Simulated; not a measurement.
**Relaxing Nb₃I₂**

Computed with DFT PBE, scalar-relativistic, plane waves, PAW. Cutoff 420 eV, Γ-centred k mesh, Gaussian smearing, no spin polarisation in the final step.

The start puts Nb₃I₂ on the sites of a reported Mg3P2 cell (Pn-3m, No. 224), with I in place of P, Nb in place of Mg, at a guessed volume.

```xyz
10
Lattice="6.7257 0.0000 0.0000 0.0000 6.7257 0.0000 0.0000 0.0000 6.7257" Properties=species:S:1:pos:R:3 pbc="T T T"
Nb    0.0000    3.3628    3.3628
Nb    0.0000    3.3628    0.0000
Nb    3.3628    0.0000    3.3628
Nb    0.0000    0.0000    3.3628
Nb    3.3628    0.0000    0.0000
Nb    3.3628    3.3628    0.0000
I     1.6814    1.6814    1.6814
I     1.6814    5.0443    5.0443
I     5.0443    5.0443    1.6814
I     5.0443    1.6814    5.0443
```

Cell and atoms relax at zero pressure; the relaxation can't lower the symmetry of the start. After a coarse first stage the cell is made exact in the group found at 0.06 Å.

The zero of energy is the elements' standard structures at the same level; no fitted shifts are applied.

(1) Which crystal results?

(2) What are its volume, energy, density and gap?

## Answers

(1) It keeps Pn-3m (No. 224). Conventional cell: a = 6.382 Å. Around Nb lie 4 I at 2.76 Å and 4 Nb at 3.19 Å; I has 6 Nb at 2.76 Å.

```xyz
10
Lattice="6.3818 0.0000 0.0000 0.0000 6.3818 0.0000 0.0000 0.0000 6.3818" Properties=species:S:1:pos:R:3 pbc="T T T"
Nb    0.0000    3.1909    3.1909
Nb    0.0000    3.1909    0.0000
Nb    3.1909    0.0000    3.1909
Nb    0.0000    0.0000    3.1909
Nb    3.1909    0.0000    0.0000
Nb    3.1909    3.1909    0.0000
I     1.5954    1.5954    1.5954
I     1.5954    4.7863    4.7863
I     4.7863    4.7863    1.5954
I     4.7863    1.5954    4.7863
```

(2) The volume per atom is 25.99 Å³ and the density is 6.80 g/cm³. The energy over the elements is 1.23 eV/atom and the gap on the 6×6×6 mesh is 0 eV (a metal).

The final run used a 6×6×6 mesh on its 10-atom cell and 0.10 eV smearing. The k mesh leaves about 4 meV/atom of noise in metals. Spin–orbit coupling is left out. A structure relaxed within its symmetry needn't be a true minimum. The steps took about 4 core-minutes in all.